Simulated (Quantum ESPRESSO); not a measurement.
**GaF: zone-centre phonons under several settings**

```xyz
2
Lattice="2.8877 0.0000 0.0000 0.0000 2.8877 0.0000 0.0000 0.0000 3.9161" Properties=species:S:1:pos:R:3 pbc="T T T"
Ga    0.0000    0.0000    0.0000
F     1.4438    1.4438    1.9581
```

The cell was built by a generator and needn't be a form met in nature.

All runs used Quantum ESPRESSO 7.5; potentials PseudoDojo 0.4.1 SR LDA standard; given cell; no spin polarisation; cutoff 1143 eV; occupations fermi-dirac, width 0.05 eV.

```csv
level,k mesh (s: shifted),pressure (GPa),lowest optical mode without the field (cm⁻¹),highest optical mode without the field (cm⁻¹)
LDA,4 × 4 × 2,?,?,?
LDA,4 × 4 × 4,-10.0,228i,141i
LDA,6 × 6 × 4,-10.1,230i,144i
LDA,8 × 8 × 6,-10.1,230i,144i
```

Q: What stands in the row left open?

A: Pressure -11.6 GPa; lowest optical mode without the field 218i cm⁻¹; highest optical mode without the field 157i cm⁻¹.

Values marked i are imaginary: the cell is unstable against those modes at that level, or the meshes are too thin.

Caveats: some runs use coarse meshes; the mesh is thin for the phonons of a metal; some modes are imaginary; the cell is more than 3 GPa from zero pressure, which shifts response properties.

For the row left open. Caveat: the k mesh is coarse (spacing up to 0.80 Å⁻¹), so the values aren't converged; the mesh is thin for the phonons of a metal; some modes are imaginary; the cell is more than 3 GPa from zero pressure, which shifts response properties.

Timing: 4 timed runs behind this (LDA phonon) took 5.1 to 26 min of wall time each, on one thread of Intel Xeon at 2.5 GHz (Skylake/Cascade Lake). The hosts were shared, so the times are rough.
